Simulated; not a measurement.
Here is an unrelaxed guess for NaS.

```cif
data_structure
_symmetry_space_group_name_H-M 'P-3m1'
_symmetry_Int_Tables_number 164
_cell_length_a 4.0185
_cell_length_b 4.0185
_cell_length_c 16.5521
_cell_angle_alpha 90.000
_cell_angle_beta 90.000
_cell_angle_gamma 120.000
_cell_volume 231.48
loop_
_atom_site_label
_atom_site_type_symbol
_atom_site_symmetry_multiplicity
_atom_site_Wyckoff_symbol
_atom_site_fract_x
_atom_site_fract_y
_atom_site_fract_z
_atom_site_occupancy
Na1 Na 2 d 0.66667 0.33333 0.10000 1
Na2 Na 2 c 0.00000 0.00000 0.30000 1
Na3 Na 1 b 0.00000 0.00000 0.50000 1
S1 S 1 a 0.00000 0.00000 0.00000 1
S2 S 2 d 0.33333 0.66667 0.20000 1
S3 S 2 d 0.66667 0.33333 0.40000 1
```

The calculation used DFT PBE, scalar-relativistic, plane waves, PAW. Cutoff 420 eV; k points 6×6×1 on the computed 10-atom cell (Γ-centred); Gaussian smearing, width 0.10 eV; no spin polarisation.

Energies over the elements count from the elements' standard structures at the same level, with no fitted energy shifts.

Question: How far from equilibrium is it?

Answer: The pressure is 0.1 GPa (the mean over three directions, positive in compression), the largest force is 0.14 eV/Å, and the energy is −0.29 eV/atom against the elements. The shortest distance is 2.85 Å.

Question: How much does it gain on relaxing, and where does it end?

Answer: Relaxing gains about 0.13 eV/atom (the start's value is from the coarse mesh, so the gain is rough) in 15 ionic steps and ends at −0.42 eV/atom on the finer mesh. The symmetry stays P-3m1 (No. 164). The volume per atom shrinks by 10.7 %, from 23.1 to 20.7 Å³. The shortest distance goes from 2.85 Å (Na–S) to 2.84 Å (Na–S). The ratio c/a of the conventional cell changes by a factor of 1.45. Conventional cell: a = 3.415 Å, c = 20.459 Å. Na on a site of symmetry 3m is surrounded by 6 S at 2.84 Å and 6 Na at 3.42 Å; Na on a second site of symmetry 3m has 6 S at 2.84 Å; S on a site of symmetry -3m has 6 Na at 2.84 Å and 6 S at 3.42 Å; 3 more sites not described.

The last run used a 12×12×2 mesh (in the run's order of axes) for its 10-atom cell and Gaussian smearing of 0.10 eV. An odd number of electrons in the primitive cell allows no gap without spin; a larger cell or a magnetic state could open one. The cell is a metal run without spin; a magnetic state may lie lower. The reference form of S is held partly by dispersion forces, which this level lacks. The relaxation can't lower the symmetry of the start. Symmetry constrained the relaxation, so the result can be a saddle point. Another cell of NaS relaxed alike, in P4/mmm, lies 138 meV/atom lower, so this cell isn't the stable form at this level.

Wall time of the runs, where recorded: PBE single point (10 atoms), 9.8 s; PBE cell relaxation (3 runs, 2 to 10 atoms), 85 s to 18 min each. They ran on one thread of Intel Xeon at 2.5 GHz (Skylake/Cascade Lake). Launch command: `dft run input.yaml --threads 1 --pin off --max-ram 2560MiB --backend cpu --events-out ev --progress --plain --runs-dir out`. This isn't a like-for-like benchmark. The hosts were shared, and the program was a development build.
